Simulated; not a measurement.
The calculation used DFT PBE, scalar-relativistic, plane waves, PAW. Settings: cutoff 420 eV, Γ-centred meshes spaced at most about 0.3 Å⁻¹, and about 0.25 Å⁻¹ or finer for metals (2π included), Gaussian smearing. No spin polarisation in the final relaxations.

These are static total energies at zero pressure.

Two forms of Be4ZnTe were relaxed alike.

A.

```cif
data_structure
_symmetry_space_group_name_H-M 'P4/mmm'
_symmetry_Int_Tables_number 123
_cell_length_a 3.8426
_cell_length_b 3.8426
_cell_length_c 5.9796
_cell_angle_alpha 90.000
_cell_angle_beta 90.000
_cell_angle_gamma 90.000
_cell_volume 88.29
loop_
_atom_site_label
_atom_site_type_symbol
_atom_site_symmetry_multiplicity
_atom_site_Wyckoff_symbol
_atom_site_fract_x
_atom_site_fract_y
_atom_site_fract_z
_atom_site_occupancy
Be1 Be 4 i 0.50000 0.00000 0.80804 1
Zn1 Zn 1 a 0.00000 0.00000 0.00000 1
Te1 Te 1 d 0.50000 0.50000 0.50000 1
```

B.

```cif
data_structure
_symmetry_space_group_name_H-M 'P6/mmm'
_symmetry_Int_Tables_number 191
_cell_length_a 3.7934
_cell_length_b 3.7934
_cell_length_c 6.2918
_cell_angle_alpha 90.000
_cell_angle_beta 90.000
_cell_angle_gamma 120.000
_cell_volume 78.41
loop_
_atom_site_label
_atom_site_type_symbol
_atom_site_symmetry_multiplicity
_atom_site_Wyckoff_symbol
_atom_site_fract_x
_atom_site_fract_y
_atom_site_fract_z
_atom_site_occupancy
Be1 Be 4 h 0.33333 0.66667 0.81589 1
Zn1 Zn 1 a 0.00000 0.00000 0.00000 1
Te1 Te 1 b 0.00000 0.00000 0.50000 1
```

Problem. Which would you expect to be lower, and how large is the difference?

Solution. A is lower, by 17 meV/atom. A has space group P4/mmm (No. 123), 14.7 Å³/atom and no gap on its mesh; B has space group P6/mmm (No. 191), 13.1 Å³/atom and no gap. Counting Be or Zn atoms around Te (for each partner element, those within 1.25 times its shortest distance or 1.15 times the sum of covalent radii, where it is the nearest in units of that sum or under 1.3; the shortest distance is added where it exceeds 1.18 times the sum of covalent radii), A has Te 8 and B has Te 14 from 3.0 Å. The lower one is the more open, so pressure narrows the difference. Even the lower one lies +0.44 eV/atom against the reference forms of the elements (uncorrected), so neither is stable at this level. In A, Be is surrounded by 2 Zn at 2.24 Å, 1 Be at 2.30 Å, 2 Te at 2.66 Å and 4 Be at 2.72 Å; Zn has 8 Be at 2.24 Å; around Te lie 8 Be at 2.66 Å. In B, around Be lie 4 Be at 2.19–2.32 Å, 3 Zn at 2.48 Å and 3 Te at 2.96 Å; around Zn lie 12 Be at 2.48 Å and 2 Te at 3.15 Å; Te has 12 Be at 2.96 Å and 2 Zn at 3.15 Å. Both come from invented guesses. A third cell relaxed alike, in P2_1, lies 220 meV/atom below the lower of the two; the P6/mmm cell fell into it when its atoms were moved at random.

These runs have no spin–orbit coupling, which can matter for Te. Cells relaxed within their symmetry can be saddle points.

Time and hardware: 3 of the runs behind this (PBE cell relaxation; inputs of 6 to 12 atoms) needed 56 s to 12 min of wall time each, on one thread of Arm Neoverse V1. Launch command: `dft run input.yaml --threads 1 --pin off --max-ram 2560MiB --backend cpu --events-out ev --progress --plain --runs-dir out`. The hosts were shared, so the times are rough. The program was a development build.
